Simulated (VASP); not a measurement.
# Settings for Ti: density of states

Ti, P6_3/mmc (no. 194), 2 atoms in the cell. RevPBE; PAW potentials Ti_sv (PBE set). VASP 6.6.1.

Wanted: density of states by 0.5 eV bins within 20 %; centre of the states within 12 eV below the valence top within 0.1 eV; states at the Fermi level within 20 %.

What the run is for: density of states.

Caution: the series after EDIFF ran at its loose choice, so their scatter is partly unfinished convergence.

Centre of the states within 12 eV below the valence top: counted from the Fermi level.

POSCAR:
```
Ti
1.0
    2.9500000000      0.0000000000      0.0000000000
   -1.4750000000      2.5547749412      0.0000000000
    0.0000000000      0.0000000000      4.6800000000
Ti
2
Direct
    0.6666666667      0.3333333333      0.7500000000
    0.3333333333      0.6666666667      0.2500000000
```

The series start from Plane-wave cutoff (eV): 320; k-point mesh: 14 × 14 × 8; Energy points (NEDOS): 2001; Occupations for the DOS: ISMEAR=-5; Electronic threshold (eV): 1e-6; Precision mode (PREC): Accurate. Each series keeps the choices made before it, and each single choice may use up half of a tolerance. Times cover all steps of a run.

## Plane-wave cutoff (eV)

| Plane-wave cutoff (eV) | Density of states by 0.5 eV bins, largest deviation against the largest value | Centre of the states within 12 eV below the valence top (eV) | States at the Fermi level (states/eV/atom) |
|---|---|---|---|
| 220 | 5.5 % | -1.70 | 0.9038 |
| 280 | 0.84 % | -1.71 | 0.9057 |
| 320 | 0.78 % | -1.71 | 0.9058 |
| 360 | 0.5 % | -1.72 | 0.9062 |
| 440 | 0.1 % | -1.72 | 0.9074 |
| 550 (reference) | 0 % | -1.72 | 0.9071 |

Chosen: 220, the loosest value from which every tighter one stays within half of the tolerance.

## k-point mesh

| k-point mesh | Density of states by 0.5 eV bins, largest deviation against the largest value | Centre of the states within 12 eV below the valence top (eV) | States at the Fermi level (states/eV/atom) |
|---|---|---|---|
| 6 × 6 × 3 | 20 % | -1.75 | 1.435 |
| 8 × 8 × 4 | 4.7 % | -1.72 | 0.8794 |
| 9 × 9 × 5 | 5.4 % | -1.71 | 0.8783 |
| 12 × 12 × 7 | 2.8 % | -1.70 | 0.9719 |
| 14 × 14 × 8 | 1.9 % | -1.70 | 0.9038 |
| 17 × 17 × 9 | 1.4 % | -1.69 | 0.9237 |
| 21 × 21 × 12 | 0.35 % | -1.70 | 0.9223 |
| 25 × 25 × 14 (reference) | 0 % | -1.70 | 0.9235 |

Chosen: 8 × 8 × 4.

## Energy points (NEDOS)

| Energy points (NEDOS) | Density of states by 0.5 eV bins, largest deviation against the largest value | Centre of the states within 12 eV below the valence top (eV) | States at the Fermi level (states/eV/atom) | Time (s) |
|---|---|---|---|---|
| 301 | 1.9 % | -1.72 | 0.8798 | 27 |
| 501 | 0.94 % | -1.73 | 0.8497 | 28 |
| 1001 | 0.78 % | -1.72 | 0.8768 | 26 |
| 2001 | 0.33 % | -1.72 | 0.8794 | 34 |
| 4001 (reference) | 0 % | -1.72 | 0.886 | 28 |

Chosen: 301.

## Occupations for the DOS

| Occupations for the DOS | Density of states by 0.5 eV bins, largest deviation against the largest value | Centre of the states within 12 eV below the valence top (eV) | States at the Fermi level (states/eV/atom) | Time (s) |
|---|---|---|---|---|
| ISMEAR=-5 | 0 % | -1.72 | 0.8798 | 27 |
| ISMEAR=-4 | 0 % | -1.72 | 0.8798 | 27 |
| ISMEAR=0 SIGMA=0.05 | 7 % | -1.67 | 0.4053 | 27 |
| ISMEAR=0 SIGMA=0.1 | 7.4 % | -1.68 | 0.504 | 32 |
| ISMEAR=-15 SIGMA=0.025 | 0.33 % | -1.72 | 0.8705 | 30 |
| ISMEAR=1 SIGMA=0.1 | 6.4 % | -1.69 | 0.3606 | 31 |

Chosen: ISMEAR=-5; no other choice that stays within half of the tolerance saves 30 % of the time.

## Electronic threshold (eV)

| Electronic threshold (eV) | Density of states by 0.5 eV bins, largest deviation against the largest value | Centre of the states within 12 eV below the valence top (eV) | States at the Fermi level (states/eV/atom) | Time (s) |
|---|---|---|---|---|
| 0.001 | 0.52 % | -1.72 | 0.8791 | 17 |
| 0.0001 | 0.19 % | -1.72 | 0.8805 | 22 |
| 1e-5 | 0.013 % | -1.72 | 0.8798 | 28 |
| 1e-6 (reference) | 0 % | -1.72 | 0.8798 | 27 |

Chosen: 0.001.

## Precision mode (PREC)

| Precision mode (PREC) | Density of states by 0.5 eV bins, largest deviation against the largest value | Centre of the states within 12 eV below the valence top (eV) | States at the Fermi level (states/eV/atom) | Time (s) |
|---|---|---|---|---|
| Normal | 0.26 % | -1.72 | 0.879 | 15 |
| Accurate (reference) | 0 % | -1.72 | 0.8791 | 17 |

Chosen: Normal.

## All choices together

| Input | Density of states by 0.5 eV bins, largest deviation against the largest value | Centre of the states within 12 eV below the valence top (eV) | States at the Fermi level (states/eV/atom) |
|---|---|---|---|
| the program's defaults in the DOS step but for cutoff and precision (naive) | 92 % | -1.72 | 1.081 |
| chosen settings | 4.7 % | -1.72 | 0.879 |
| reference settings throughout | 0 % | -1.72 | 0.914 |

The tolerance is met.

## The input

INCAR.step1:
```
SYSTEM = Ti
  ALGO = Normal
  EDIFF = 0.001
  ENCUT = 220
  GGA = RE
  GGA_COMPAT = .FALSE.
  ISMEAR = 1
  LASPH = .TRUE.
  LCHARG = .TRUE.
  LMAXMIX = 4
  LREAL = .FALSE.
  LWAVE = .FALSE.
  NBANDS = 28
  NELM = 120
  PREC = Normal
  SIGMA = 0.1
```

INCAR.step2, as INCAR.step1 but for:
```
- ISMEAR = 1
- LCHARG = .TRUE.
- SIGMA = 0.1
+ EMAX = 16.2951
+ EMIN = -5.7049
+ ICHARG = 11
+ ISMEAR = -5
+ LCHARG = .FALSE.
+ LORBIT = 11
+ NEDOS = 301
```

KPOINTS.step1:
```
k-points
0
Gamma
  12 12 7
```

KPOINTS.step2:
```
Automatic mesh
0
Gamma
  8 8 4
  0 0 0
```

Commands (each step's output is kept before the next begins):
```
cat potpaw_PBE.64/Ti_sv/POTCAR > POTCAR
cp INCAR.step1 INCAR
cp KPOINTS.step1 KPOINTS
mpirun -np 1 vasp_std > vasp.out
cp INCAR.step2 INCAR
cp KPOINTS.step2 KPOINTS
mpirun -np 1 vasp_std > vasp.out
```

The chosen input took VASP 6.6.1 15 s on 1 core (AMD EPYC 7R13 (Zen 3)), a shared host.

## An input that fails: broad smearing (SIGMA = 0.5)

It runs to its end, but against the unchanged starting input it is off by 27 % in the density of states by 0.5 eV bins, 0.06 eV in the centre of the states within 12 eV below the valence top, 50 % in the states at the Fermi level.

Changes against the starting input:
```
(step 2)
- ISMEAR = -5
- NELM = 120
- NEDOS = 2001
+ ISMEAR = 0
+ NELM = 54
+ NEDOS = 301
+ SIGMA = 0.5
```
